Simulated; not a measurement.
## Quadrupolar parameters in ZnCr₂Se₄

The cell is a computed structure from the Materials Project (it need not be an observed phase), ions relaxed with PBE at fixed cell.

```xyz
14
Lattice="0.0000 5.2709 5.2709 5.2709 0.0000 5.2709 5.2709 5.2709 0.0000" Properties=species:S:1:pos:R:3 pbc="T T T"
Zn    5.2709    5.2709    5.2709
Zn    7.9063    7.9063    7.9063
Cr    1.3177    1.3177    1.3177
Cr    1.3177    3.9531    3.9531
Cr    3.9531    1.3177    3.9531
Cr    3.9531    3.9531    1.3177
Se    6.6978    3.8439    6.6978
Se    6.4794    6.4794    9.3332
Se    9.3332    6.4794    6.4794
Se    9.3332    9.3332    9.3332
Se    3.8439    6.6978    6.6978
Se    3.8439    3.8439    3.8439
Se    6.6978    6.6978    3.8439
Se    6.4794    9.3332    6.4794
```

Atoms are numbered from 1 in the order listed; like atoms form one site, named after its first atom.

Level of theory: DFT, r2SCAN, plane waves and PAW, scalar-relativistic, collinear spin, 500 eV cutoff, Γ-centred 8×8×8 k-points, Fermi–Dirac smearing 0.05 eV. Start moments as typed (μB): 0 0 3 -3 3 -3 0 0 0 0 0 0 0 0 by atom.

C_Q = eQV_zz/h, which is 24.18 MHz for Q = 1 b and V_zz = 10²¹ V/m²; η = (V_xx − V_yy)/V_zz.

67Zn: I = 5/2, Q = 122.0 mb; ⁵³Cr: I = 3/2, Q = -150.0 mb. Nuclear quadrupole moments: year-2017 set (Pyykkö).

```csv
site,atoms (order as listed),first shell,V_zz (10²¹ V/m²),η,C_Q (MHz)
Zn,"1, 2",4 Se at 2.47 Å,<0.005,–,≈0
Cr,"3, 4, 5, 6",6 Se at 2.53 Å,0.36,0.75,-1.32
Se,"7, 8, 9, 10, 11, 12, …","1 Zn at 2.47 Å, 3 Cr at 2.53 Å",6.89,0.08,–
```

At Se V_zz points along its one bond to Zn (within 2°).

Se has no stable isotope with a ground-state quadrupole moment in the table, so no C_Q is given.

The largest force is 0.3 eV/Å, so the atoms aren't at the calculated equilibrium and relaxing them would move these values. Runs of this kind can end above the lowest electronic state. The program didn't check the stability of this electronic state in full, so a lower one may lie near. The magnetic order is the one that the run reached from its start moments, not necessarily the measured one; the program found signs of a lower order.

Hardware: 4 threads of AMD EPYC 9R45 96-Core Processor (Zen 5) (x86_64; 48 cores open to the job, memory cap 10.0 GiB, no GPU), a shared host with a load of 0.8 a core. Wall time 4.1 min, CPU time 15 min, peak memory 6.5 GiB.
